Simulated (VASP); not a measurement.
# MnS: DFT+U run

MnS, Fm-3m (no. 225), 4 atoms in the cell. PBE, DFT+U; PAW potentials Mn_pv, S (PBE set).

U: 3 eV on Mn d; Moments started: antiparallel; LDAUTYPE: 2.

## Input

INCAR:
```
SYSTEM = MnS
ALGO = Normal
AMIX = 0.2
AMIX_MAG = 0.8
BMIX = 1E-4
BMIX_MAG = 1E-4
EDIFF = 1E-6
ENCUT = 700
GGA = PE
ISIF = 2
ISMEAR = 0
ISPIN = 2
LASPH = .True.
LCHARG = .False.
LDAU = .True.
LDAUJ = 0 0
LDAUL = 2 -1
LDAUPRINT = 1
LDAUTYPE = 2
LDAUU = 3 0
LMAXMIX = 4
LORBIT = 11
LREAL = .False.
LWAVE = .False.
MAGMOM = 5 -5 0 0
NELM = 200
PREC = Accurate
SIGMA = 0.05
```

KPOINTS:
```
Automatic mesh
0
Gamma
  11 11 6
  0 0 0
```

POSCAR:
```
MnS
1.0
    0.0000000000      2.6045000000      2.6045000000
    2.6045000000      0.0000000000      2.6045000000
    2.6045000000      5.2090000000     -2.6045000000
Mn S
2 2
Direct
    0.0000000000      0.0000000000      0.0000000000
    0.0000000000      0.5000000000      0.5000000000
    0.5000000000      0.7500000000      0.2500000000
    0.5000000000      0.2500000000      0.7500000000
```

Commands:
```
cat potpaw_PBE.64/Mn_pv/POTCAR potpaw_PBE.64/S/POTCAR > POTCAR
mpirun -np 4 vasp_std > vasp.out
```

## Result

- Gap (eV): 2.03
- Largest site moment (muB): 4.45

The moments started antiparallel.

Limits: The series keep one set of starting moments; the moments are antiparallel here, which needn't be the real order.

VASP 6.6.1 took 226 s on 4 cores (Intel Xeon Platinum 8259CL @ 2.50GHz (Skylake/Cascade Lake)), a shared host.
